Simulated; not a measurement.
input.yaml

```yaml
crystal:
  lattice:
    - [3.4903625532, 0.0, 0.0]
    - [-1.7451812766, 3.0227426394, 0.0]
    - [0.0, 0.0, 4.3507859703]
  atoms:
    - { symbol: Nd, position: [0.3333333333, 0.6666666667, 0.25], spin: 3.462 }
    - { symbol: Nd, position: [0.6666666667, 0.3333333333, 0.75], spin: 3.462 }
hamiltonian:
  xc: lda
  pseudopotentials:
    kind: paw
    paw:
      Nd: "pseudopotentials/Nd.paw"
basis:
  ecutwfc: 420
  fft_grid_basis: typed
kpoints:
  mp_grid: { grid: [14, 14, 10], shift: [0, 0, 0] }
magnetization:
  spin_polarized: true
scf:
  occupations: { method: fermi_dirac, width: 0.05 }
```

Output

```
Warning: the record states the generating functional pbe (its physics header spells it `PBE`), which answers neither for hamiltonian.xc's functional nor for the lda family's — results may be inconsistent (PPs are generated against a specific XC)
Warning: where this run starts from atoms, the 4f shell of Nd (site 0, from 0) starts with a moment of 3.13 μB, by Hund's first rule and in the place of the 3.46 μB that the deck gives it, the electrons of either spin spread evenly over its orbitals. The first iterations hold it so, then one of them chooses the order of the orbitals in the run's own bands; that SCF has its whole band count from the start. From atoms the spins of two such shells start parallel, and a state with them opposed can lie lower; the other sense is tried behind the close alone, where the run goes by scf.lower_state_search: standard or full and nothing bars that. To start from spheres of the given moment, with no order chosen, type scf.initial_density.shell_occupations: []
Warning: where this run starts from atoms, the 4f shell of Nd (site 1, from 0) starts with a moment of 3.13 μB, by Hund's first rule and in the place of the 3.46 μB that the deck gives it, the electrons of either spin spread evenly over its orbitals. The first iterations hold it so, then one of them chooses the order of the orbitals in the run's own bands; that SCF has its whole band count from the start. From atoms the spins of two such shells start parallel, and a state with them opposed can lie lower; the other sense is tried behind the close alone, where the run goes by scf.lower_state_search: standard or full and nothing bars that. To start from spheres of the given moment, with no order chosen, type scf.initial_density.shell_occupations: []
band count auto-derived: 30 (N_el = 28.0; filled up to band 14; 22 by the electrons, moments and atoms)
Engine: dft, aarch64-unknown-linux-gnu
Pseudopotentials: kind: paw
Pseudopotential: Nd, paw, valence charge 14, recommended cutoff 420 eV (normal) 
Functional definition: SPW92
  exchange = slater_x
  correlation = pw_c
Crystal: 2 atoms, lattice volume = 45.903 Å³
Basis set: ecut = 420 eV, 921 PW (Γ)
Bands: 30, of which v1, the nominal top of the filled ones, is band 14 counted from 1 (13 counted from 0)
Symmetry: 24 space group operations
Space group: P63/mmc (ITA 194), of the structure as read, at distance tolerance 3.6e-5 Å
Magnetic group: BNS 194.263 (UNI 1493), of the structure as read, at distance tolerance 3.6e-5 Å
k-points: 144 of 1960
Non-local potential: Nd, projectors of the file, l = 0: 3, l = 1: 2, l = 2: 2, l = 3: 3
PAW form: soft (Blöchl's): semilocal exchange-correlation on the pseudo side does not see the compensation charge
PAW frozen core: Nd, regenerated for the run's functional, and the local potential with it (the file was generated under x = pbe(κ = 0.804, μ = 0.2195149727645171), c = pbe(β = 0.06672455060314922))
PAW one-centre angular grid: Nd, 590 points (default); XC on 64 Gauss nodes
Initial density: superposition of atomic densities (chi_scale 0.1, normalization cell)
Initial wavefunctions: pseudopotential atomic-orbital guess
Functional: x = slater, c = lda
SCF iter   1: F=—  HF=-14287.126007 eV  |F-HF|=—  |Δ(HF+E_count)|=         —  Δρ=5.79e-2 (↑5.79e-2 ↓5.71e-2)  dr2=1.37e0  dr2_m=1.07e0  M=6.605 μB ∫|m|=6.605 μB  β_m=0.30  ethr=3.10e-3  ⟨swp⟩=5.9  Hψ=35957  notcnv=0  defer=10
SCF iter   2: F=—  HF=-14287.349710 eV  |F-HF|=—  |Δ(HF+E_count)|=   2.24e-1  Δρ=4.19e-2 (↑3.92e-2 ↓4.19e-2)  dr2=4.46e-1  dr2_m=5.92e-1  M=6.790 μB ∫|m|=6.790 μB  β_m=0.52  ethr=3.10e-3  ⟨swp⟩=2.7  Hψ=15624  notcnv=0  defer=1615
SCF iter   3: F=—  HF=-14288.092991 eV  |F-HF|=—  |Δ(HF+E_count)|=   7.43e-1  Δρ=1.45e-2 (↑1.45e-2 ↓1.22e-2)  dr2=3.01e-3  dr2_m=7.39e-2  M=7.171 μB ∫|m|=7.171 μB  β_m=0.72  ethr=1.59e-3  ⟨swp⟩=3.0  Hψ=15389  notcnv=0  defer=1615
SCF iter   4: F=—  HF=-14288.096185 eV  |F-HF|=—  |Δ(HF+E_count)|=         —  Δρ=1.51e-2 (↑1.51e-2 ↓3.13e-3)  dr2=4.10e-2  dr2_m=2.96e-2  M=7.447 μB ∫|m|=7.447 μB  β_m=0.72  ethr=1.07e-5  ⟨swp⟩=2.9  Hψ=18183  notcnv=0  defer=1675
Mixer restart at iter 4: flushing history
...
SCF iter   9: F=—  HF=-14287.621963 eV  |F-HF|=—  |Δ(HF+E_count)|=   8.30e-3  Δρ=2.77e-3 (↑2.77e-3 ↓3.18e-4)  dr2=2.64e-3  dr2_m=9.23e-4  M=7.708 μB ∫|m|=7.708 μB  β_m=0.74  ethr=2.87e-6  ⟨swp⟩=2.4  Hψ=13132  notcnv=0  defer=1415  recentre
SCF iter  10: F=—  HF=-14287.624173 eV  |F-HF|=—  |Δ(HF+E_count)|=   2.21e-3  Δρ=1.64e-3 (↑1.64e-3 ↓2.25e-4)  dr2=9.03e-4  dr2_m=2.54e-4  M=7.706 μB ∫|m|=7.706 μB  β_m=0.87  ethr=2.87e-6  ⟨swp⟩=2.0  Hψ=14663  notcnv=0  defer=1447
SCF iter  11: F=—  HF=-14287.629307 eV  |F-HF|=—  |Δ(HF+E_count)|=   5.13e-3  Δρ=6.08e-4 (↑6.08e-4 ↓1.44e-4)  dr2=1.98e-4  dr2_m=2.63e-5  M=7.693 μB ∫|m|=7.693 μB  β_m=0.69  ethr=2.87e-6  ⟨swp⟩=2.0  Hψ=15701  notcnv=0  defer=1454
SCF iter  12: F=—  HF=-14287.631544 eV  |F-HF|=—  |Δ(HF+E_count)|=   2.24e-3  Δρ=1.18e-4 (↑1.18e-4 ↓6.26e-5)  dr2=6.89e-6  dr2_m=9.47e-7  M=7.681 μB ∫|m|=7.681 μB  β_m=0.85  ethr=7.08e-7  ⟨swp⟩=2.1  Hψ=15693  notcnv=0  defer=1455
SCF iter  13: F=—  HF=-14287.631768 eV  |F-HF|=—  |Δ(HF+E_count)|=   2.24e-4  Δρ=2.68e-5 (↑2.68e-5 ↓2.63e-5)  dr2=6.42e-7  dr2_m=7.53e-8  M=7.677 μB ∫|m|=7.677 μB  β_m=0.80  ethr=2.46e-8  ⟨swp⟩=3.0  Hψ=15477  notcnv=0  defer=1455
SCF iter  14: F=—  HF=-14287.631790 eV  |F-HF|=—  |Δ(HF+E_count)|=   2.26e-5  Δρ=8.66e-6 (↑8.66e-6 ↓5.53e-6)  dr2=1.10e-8  dr2_m=1.51e-8  M=7.675 μB ∫|m|=7.675 μB  β_m=0.86  ethr=2.29e-9  ⟨swp⟩=3.3  Hψ=16041  notcnv=0  defer=1453
SCF iter  15: F=-14287.631791 eV  HF=-14287.631791 eV  |F-HF|=6.03e-8  |Δ(HF+E_count)|=   4.82e-7  Δρ=1.34e-5 (↑1.34e-5 ↓1.87e-6)  dr2=5.75e-8  dr2_m=2.05e-8  M=7.675 μB ∫|m|=7.675 μB  ethr=3.92e-11  ⟨swp⟩=6.1  Hψ=41774  notcnv=0
SCF 1 converged in 15 iterations: F = -14287.631791 eV  dr2 = 5.75e-8
SCF converged after 15 iterations
Magnetization: 7.6751 μB (17.8375 up, 10.1625 down)
Absolute magnetization: 7.6751 μB (∫|ρ↑−ρ↓|, with the PAW one-centre terms)
Spin contamination: 0.0282 ħ² per cell (⟨S²⟩ above its minimum at these occupations)
Per-site moments (μB) at R_I (Å): [(3.462396624568725, 1.2232006802030326), (3.462396624568725, 1.2232006802030326)]
Free energy (F): -14287.631791 eV
Harris-Foulkes:  -14287.631791 eV  (|F-HF|=6.03e-8)
Internal energy: -14287.562483 eV  (E = F + TS)
E sigma→0 (E₀):  -14287.597137 eV
Entropy (-TS):   -0.069308 eV (-34.654 meV/atom)
Fermi energy:    18.172929 eV
--- Per-component energies (eV) ---
  E_band       = 141.631268
  E_kinetic    = 739.425097
  E_local      = -1048.241606  (includes V_loc(G=0)·N_el)
  E_nonlocal   = 106.166316
  E_hartree    = 450.390477
  E_xc         = -451.822959
  E_vxc        = -492.742464  (∫ρ·V_xc dr)
  E_paw        = -11237.627621  (= ΣΔE_a)
  E_vpaw       = -63.747835  (= ΣTr[D̂ρ^β])
  E_aug_tail   = 0.000000  (compensation charges beyond the density's cutoff)
  E_ewald      = -2847.275006
  E_core_change = 1.422819  (= ΣΔE_core)
  E_smearing   = -0.069308  (= −TS)
  E_closure    = -0.000000  (closes the sum)
  Σ components = -14287.631791   (vs F -14287.631791, Δ=0.00e0)
--- Band table (eV; the first three rows and the last of 288) ---
  k-point 0 ↑: bands = ["-19.5689", "-18.3009", "-2.3726", "-0.1712", "-0.1712", "1.0460", "1.0460", "1.8225", "14.6034", "14.8718", "17.6304", "17.6728", "17.6728", "17.7749", "17.7749", "17.8680", "17.8680", "17.9483", "17.9483", "17.9562", "18.3235", "18.3336", "18.4283", "18.4515", "19.9347", "19.9347", "20.7799", "20.7799", "21.6806", "21.6806"]
  k-point 1 ↑: bands = ["-19.5413", "-18.3361", "-2.2867", "-0.1435", "-0.1435", "1.0140", "1.0140", "1.6873", "14.7067", "15.0452", "17.6540", "17.6862", "17.6862", "17.7896", "17.7896", "17.8678", "17.8678", "17.9446", "17.9482", "17.9482", "18.2871", "18.3266", "18.4484", "18.4577", "19.5359", "19.5359", "21.3746", "21.3746", "21.3835", "21.3835"]
  k-point 2 ↑: bands = ["-19.4603", "-18.4368", "-2.0349", "-0.0625", "-0.0625", "0.9218", "0.9218", "1.3115", "15.0054", "15.5117", "17.6791", "17.7192", "17.7192", "17.8417", "17.8417", "17.8660", "17.8660", "17.9502", "17.9502", "17.9526", "18.1835", "18.3357", "18.4393", "18.5072", "19.0628", "19.0628", "20.7346", "20.7346", "22.4218", "22.4218"]
  k-point 143 ↓: bands = ["-17.2118", "-17.2118", "-0.8714", "-0.8714", "0.6797", "0.6797", "2.8465", "2.8465", "18.4319", "18.4319", "18.9211", "18.9211", "19.4486", "19.4486", "19.8326", "19.8326", "19.8783", "19.8783", "20.3707", "20.3707", "20.7283", "20.7283", "20.9962", "20.9962", "21.2347", "21.2347", "22.2510", "22.2510", "23.6024", "23.6024"]
```

Launched by

```sh
dft run input.yaml --threads 4 --pin off --max-ram 8192MiB --backend cpu --events-out ev --progress --plain --runs-dir out
```

On 4 threads of Arm Neoverse N1 (shared host) this took about 73 s of wall time and 260 s of CPU time, with 0.61 GiB at the peak.

Open f shells have many self-consistent states, so the state found may not be the lowest.
